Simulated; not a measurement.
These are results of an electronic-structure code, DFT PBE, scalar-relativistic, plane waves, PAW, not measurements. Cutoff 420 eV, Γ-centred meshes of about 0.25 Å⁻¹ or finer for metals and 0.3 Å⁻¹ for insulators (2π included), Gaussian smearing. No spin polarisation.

All energies are static (0 K, no zero-point motion).

Two relaxed structures of W₂CN₄:

1.

```yaml
crystal:
  lattice:
    - [5.40985, 0.00000, 0.00000]
    - [0.00000, 2.87783, 0.00000]
    - [-2.27030, 0.00000, 5.76069]
  atoms:
    - { symbol: W, position: [0.97711, 0.00000, 0.97066] }
    - { symbol: W, position: [0.10794, 0.50000, 0.54597] }
    - { symbol: C, position: [0.43305, 0.50000, 0.84048] }
    - { symbol: N, position: [0.89915, 0.00000, 0.61636] }
    - { symbol: N, position: [0.70099, 0.50000, 0.92126] }
    - { symbol: N, position: [0.11121, 0.00000, 0.31452] }
    - { symbol: N, position: [0.26585, 0.50000, 0.95586] }
```

2.

```yaml
crystal:
  lattice:
    - [2.95812, 0.00000, 0.00000]
    - [-1.47906, 2.56181, 0.00000]
    - [0.00000, 0.00000, 10.96165]
  atoms:
    - { symbol: W, position: [0.33333, 0.66667, 0.75169] }
    - { symbol: W, position: [0.33333, 0.66667, 0.24831] }
    - { symbol: C, position: [0.00000, 0.00000, 0.00000] }
    - { symbol: N, position: [0.00000, 0.00000, 0.65626] }
    - { symbol: N, position: [0.00000, 0.00000, 0.88549] }
    - { symbol: N, position: [0.00000, 0.00000, 0.11451] }
    - { symbol: N, position: [0.00000, 0.00000, 0.34375] }
```

Question: Which would you expect to be lower, and how large is the difference?

Answer: Cell 1 is lower, by 33 meV/atom. Cell 1 has space group Pm (No. 6), 12.8 Å³/atom and a gap of 0.09 eV on its mesh; cell 2 has space group P-6m2 (No. 187), 11.9 Å³/atom and no gap. The shortest distance is 1.34 Å (C–N) in cell 1 and 1.26 Å (C–N) in cell 2. In cell 1, around W on its first site lie 6 N at 1.98–2.15 Å and 2 W at 2.88 Å; around C lie 2 N at 1.34–1.35 Å and 1 W at 2.02 Å; N on its first site is surrounded by 3 W at 1.97–2.08 Å; 4 more sites not described. In cell 2, W is surrounded by 3 N at 2.00 Å, 3 N at 2.25 Å and 6 W at 2.96 Å; C has 2 N at 1.26 Å; around N on its first site lie 3 W at 2.00 Å; 1 more site not described. Both come from trial cells of a structure search, whose lowest cell (Fd-3m, 8.9 Å³/atom) lies 100 meV/atom below the lower of the two.

Weakly bound directions are ill-defined at this level, which has no dispersion term (P-6m2), and this can change margins and order among such cells. These runs have no spin–orbit coupling, which can matter for W. Kohn–Sham gaps at this level usually fall short of measured ones. The zero gap of P-6m2 may come from the functional, which often closes small gaps, or the cell may be a true semimetal. Small gaps are read on the mesh alone, and bands can cross between its points. Cells relaxed within their symmetry can be saddle points. Some structure types and database cells were kept out of the candidates from the start, so a known form may be missing.

Time and hardware: 3 of the runs behind this (PBE cell relaxation; inputs of 7 to 14 atoms) needed 75 s to 8 min of wall time each, on one thread of AMD EPYC 7R43 (Zen 3). Launch command: `dft run input.yaml --threads 1 --pin off --max-ram 2560MiB --backend cpu --events-out ev --progress --plain --runs-dir out`. The hosts were shared, so the times are rough. The program was a development build.
